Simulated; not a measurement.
The numbers come from plane-wave PAW DFT: HSE06, no spin polarisation, 420 eV, 2×2×2 Γ-centred k points, fermi-dirac occupations (width 0.1 eV). Nothing was relaxed.

Computed maps in the lattice plane spanned by a (left to right, 4.60 Å, 14 points from zero) and b (bottom to top, 5.33 Å, 16 points from zero), 90° apart, at height 0.000 along c. The fields are smooth PAW ones with compensation charges, not the true ones near nuclei.

Valence density. Digits on a logarithmic scale: 0 up to 0.03 e/Å³, each further digit a factor of 1.6, 9 from 1.3 e/Å³ up:
```
99966999996699
98644689864468
55433455543345
33222233322223
11111111111111
11222211122221
12222221222222
22233222223322
22222222222222
11222211122221
22222222222222
33222233322223
65433456543345
99755799975579
99966999996699
99966999996699
```

ELF. Ten even steps from '0' (0.06) to '9' (0.93):
```
53100135310013
21100112110011
11000011100001
00000000000000
00000000000000
00011000001100
00122100012210
00122100012210
00122100012210
00011000001100
00000000000000
00000000000000
11000011100001
22100122210012
74100147410014
96100169610016
```

Task: The cell is CuHgF. Which atoms lie within 0.2 Å of this plane, and where (fractions of a and b)?

Result: Cu at (0.00, 0.01), Cu at (0.50, 0.01). The whole cell:
```
F Hg Cu
1.0
    -4.59960    0.00000    0.00000
     0.00000    0.00000    5.33485
     0.00000    4.62945    2.66743
F Hg Cu
2 2 2
Cartesian
  -3.4497 3.3989 2.6717
  -1.1499 1.2305 5.3391
  -3.4497 3.0323 5.3349
  -1.1499 1.5972 2.6674
  0.0000 0.0000 0.0331
  -2.2998 0.0000 0.0331
```

Origin: a known structure type with other elements, at an estimated volume, so it need not be a known compound. Caveats: hybrid functional on a coarse k mesh; atoms or cell far from equilibrium.

The run behind this (6 atoms in its input) needed 30 s on 2 threads (processor not recorded). The program was a development build.
